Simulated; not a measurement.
YSn3 (AuCu3-type structure)

The computed numbers are results of PBE, scalar-relativistic (no spin polarisation) in a plane-wave PAW code at 420 eV, 8×8×8 k-mesh, Gaussian smearing of 0.05 eV. The datasets are the program's generated set soft_2.

```yaml
crystal:
  lattice:
    - [4.72533, 0.00000, 0.00000]
    - [0.00000, 4.72533, 0.00000]
    - [0.00000, 0.00000, 4.72533]
  atoms:
    - { symbol: Y, position: [0.00000, 0.00000, 0.00000] }
    - { symbol: Sn, position: [0.00000, 0.50000, 0.50000] }
    - { symbol: Sn, position: [0.50000, 0.50000, 0.00000] }
    - { symbol: Sn, position: [0.50000, 0.00000, 0.50000] }
```

The compound is reported in the structure type of the start.

The geometry was relaxed with PBE and stays fixed; the gap of the first row includes a band path, the others are on their meshes. A negative pressure means that the level wants a smaller cell.

| level | k-mesh | gap (eV) | P (GPa) | rough cost (core-min) |
| --- | --- | --- | --- | --- |
| PBE | 8×8×8 | metal | 0.0 | – |
| r²SCAN | 8×8×8, 500 eV | metal | -1.1 | 0.4 |
| PBE with spin–orbit coupling | 8×8×8 | metal | 0.0 | 1.2 |
| PBEsol | 8×8×8 | metal | -2.9 | 0.13 |

Q: And under HSE06 (6×6×6): gap, pressure?

A: Gap zero (metallic), pressure -1.3 GPa; cost roughly 4 core-minutes.

Q: And under LDA (8×8×8): gap, pressure?

A: Gap zero (metallic), pressure -4.7 GPa; cost of the order of 8 core-seconds.

**Reading the ladder.**

To first order a pressure P at this geometry moves the equilibrium volume by ΔV/V ≈ P/B0, with B0 = 57 GPa from PBE's equation of state: r²SCAN −1.14/57.4 = −2.0 %, about 25.9 Å³/atom; PBEsol −2.94/57.4 = −5.1 %, about 25.0 Å³/atom; LDA −4.65/57.4 = −8.1 %, about 24.2 Å³/atom; HSE06 −1.29/57.4 = −2.2 %, about 25.8 Å³/atom (from 26.38). These are estimates, not relaxations, and those over 6 % overshoot where the cell shrinks, since it stiffens.

The pressures rise from LDA over PBEsol to PBE. The gradient terms favour an uneven density and so weaken the binding; PBEsol's are smaller than PBE's, and LDA has none.

The hybrid's mesh is coarser. The hybrid's pressure is less tightly converged. Pressures are a third of the stress tensor's trace; costs are rough, on shared cores (Arm Neoverse V1).

YSn3 has to be metallic at every level here: its primitive cell holds one formula unit and therefore an odd number of electrons, which cannot fill a whole set of spin-degenerate bands. Neither exact exchange nor spin–orbit coupling changes that count, so the agreement on the missing gap is no test of the functionals. The states at the Fermi level are probably broad Sn 5p bands mixed with Y 4d.

Spin–orbit coupling leaves the pressure at 0.0 GPa, which suggests that the splitting of the Sn 5p states largely averages out over wide, partly filled bands and hardly affects the bonding. All the other functionals favour a smaller cell than PBE, in line with PBE's usual overestimate of volumes in compounds of heavier elements. r²SCAN and HSE06 nearly agree on the contraction, though they correct PBE by different routes. The metallic state is a precondition for superconductivity, but these data don't give the electron–phonon coupling that would decide it.
